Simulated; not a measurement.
## Structure optimisation: tantalum, fcc

Level of theory: DFT, r2SCAN, plane waves (500 eV) with PAW, scalar-relativistic. The PAW files were generated under PBE, with cores re-solved for the functional.

k-point mesh 13×13×13, Fermi-Dirac smearing 0.1 eV, no spin polarisation. Cell and atoms relax.

Starting structure:

```yaml
crystal:
  lattice:
    - [0.00000, 2.08252, 2.08252]
    - [2.08252, 0.00000, 2.08252]
    - [2.08252, 2.08252, 0.00000]
  atoms:
    - { symbol: Ta, position: [0.00000, 0.00000, 0.00000] }
```

**Question.** The pressure at the start is 6.4 GPa. By how much does the volume change?

**Answer.** From 18.06 to 18.62 Å³ per atom, 3.1 %. The final cell has a = 4.208 Å.

**Question.** How much energy does the relaxation gain?

**Answer.** 10.9 meV per atom.

The r2SCAN relaxation behind this needed 19 s (wall time) on one thread of Intel Xeon Platinum 8259CL (Skylake/Cascade Lake). The host was shared with other jobs. The program was a development build.
